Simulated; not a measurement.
The calculation used DFT PBE, scalar-relativistic, plane waves, PAW. Cutoff 420 eV, Γ-centred meshes of about 0.25 Å⁻¹ or finer for metals and 0.3 Å⁻¹ for insulators (2π included), Gaussian smearing. No spin polarisation.

A search over trial structures of Y3ScRu4 gave this relaxed cell.

```yaml
crystal:
  lattice:
    - [-3.35928, 3.35928, 3.35928]
    - [3.35928, -3.35928, 3.35928]
    - [3.35928, 3.35928, -3.35928]
  atoms:
    - { symbol: Y, position: [0.00000, 0.50000, 0.50000] }
    - { symbol: Y, position: [0.50000, 0.00000, 0.50000] }
    - { symbol: Y, position: [0.50000, 0.50000, 0.00000] }
    - { symbol: Sc, position: [0.00000, 0.00000, 0.00000] }
    - { symbol: Ru, position: [0.50000, 0.50000, 0.50000] }
    - { symbol: Ru, position: [0.00000, 0.00000, 0.50000] }
    - { symbol: Ru, position: [0.00000, 0.50000, 0.00000] }
    - { symbol: Ru, position: [0.50000, 0.00000, 0.00000] }
```

Question: Is this structure dynamically stable?

Answer: As far as tested, yes. The phonons on a 2×2×2 q mesh of the computed 8-atom cell show no imaginary mode. (Phonon run: 8×8×8 k mesh, Gaussian smearing of 0.10 eV.) After random moves of the atoms it relaxes back. The optical modes at Γ run from 85 to 204 cm⁻¹, and the highest mode on the mesh lies at 240 cm⁻¹. Y is surrounded by 8 Ru at 2.91 Å, 2 Sc at 3.36 Å and 4 Y at 3.36 Å; around Sc lie 8 Ru at 2.91 Å and 6 Y at 3.36 Å; Ru is surrounded by 2 Sc at 2.91 Å, 6 Y at 2.91 Å and 6 Ru at 3.36 Å.

Phonons of metals hang on the k mesh and the smearing.

Wall time of the runs, where recorded: PBE cell relaxation (8 atoms), 70 s on one thread; PBE phonon run, 24 min on 3 threads. They ran on Arm Neoverse V1. Launch command of the longer: `dft run input.yaml --threads 3 --pin off --max-ram 7680MiB --backend cpu --events-out ev --progress --plain --runs-dir out`. The times give a sense of scale, and aren't a controlled comparison. The hosts were shared, and the program was a development build.
